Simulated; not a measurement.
## CaPH₃O₄: ¹⁷O NMR of the central transition

Cell: a COD entry whose atoms were relaxed with PBE, the cell held.

```cif
data_CaPH3O4
_symmetry_space_group_name_H-M 'P2_1/c'
_symmetry_Int_Tables_number 14
_cell_length_a 7.7091
_cell_length_b 6.7212
_cell_length_c 7.9582
_cell_angle_alpha 90.000
_cell_angle_beta 109.868
_cell_angle_gamma 90.000
loop_
_atom_site_label
_atom_site_type_symbol
_atom_site_symmetry_multiplicity
_atom_site_Wyckoff_symbol
_atom_site_fract_x
_atom_site_fract_y
_atom_site_fract_z
Ca Ca 4 e 0.3900 0.3719 0.1487
H5 H 4 e 0.1876 0.4457 0.7787
H9 H 4 e 0.8873 0.2720 0.5081
H13 H 4 e 0.0037 0.4188 0.8212
P P 4 e 0.7250 0.3656 0.5108
O21 O 4 e 0.6762 0.5254 0.3610
O25 O 4 e 0.7662 0.4474 0.6998
O29 O 4 e 0.1395 0.4044 0.8737
O33 O 4 e 0.5668 0.2089 0.4579
```

One atom of each set is listed.

Method: Kohn–Sham DFT, r2SCAN, plane waves and PAW, scalar-relativistic, 500 eV cutoff, Γ-centred 3×4×3 k-points, Fermi–Dirac smearing 0.02 eV.

¹⁷O has I = 5/2 and Q = -25.58 mb (Pyykkö 2018); at 28.2 T its Larmor frequency is ν₀ = 162.8 MHz. Only the quadrupole interaction is simulated: positions count from each site's isotropic chemical shift, and J coupling is left out, as are shift anisotropy and dipolar coupling, which fast spinning averages.

(1) Simulate the second-order pattern (fast magic-angle spinning, Gaussian broadening 0.1 kHz) of site O21 (1 P at 1.55 Å; also 1 H at 1.78 Å, 2 Ca at 2.38–2.50 Å).

Results:

(1) The calculation gives C_Q = -4.86 MHz and η = 0.14, so ν_Q = 0.729 MHz and the centre of gravity lies at -5.39 ppm (-0.877 kHz).

offset (kHz), height and a bar:
```
   -2.280          0 
   -2.210          2 #
   -2.140          6 ##
   -2.070          7 ##
   -2.000          7 ##
   -1.930          7 ##
   -1.860          7 ##
   -1.790          8 ##
   -1.720          8 ##
   -1.650          8 ##
   -1.580          8 ###
   -1.510         13 ####
   -1.440         37 ###########
   -1.370         66 ####################
   -1.300         85 #########################
   -1.230         74 ######################
   -1.160         59 ##################
   -1.090         54 ################
   -1.020         51 ###############
   -0.950         50 ###############
   -0.880         49 ###############
   -0.810         50 ###############
   -0.740         52 ###############
   -0.670         55 ################
   -0.600         60 ##################
   -0.530         69 #####################
   -0.460         89 ###########################
   -0.390        100 ##############################
   -0.320         79 ########################
   -0.250         47 ##############
   -0.180         10 ###
   -0.110          0
```

At O21 V_zz points along its bond to P (within 3°).

The largest force is 0.6 eV/Å, so the atoms aren't at the calculated equilibrium and relaxing them would move these values. The entry's hydrogen positions were far off; the other atoms hardly move on relaxation.

Cost: the run behind this (36 atoms in its input) needed 76 s of wall time on one thread of Intel Xeon Platinum 8559C (Emerald Rapids). The command was `dft run input.yaml --threads 1 --pin off --max-ram 3072MiB --backend cpu --events-out ev --progress --plain --runs-dir out`. The host was shared, so the time is rough. The program was a development build.
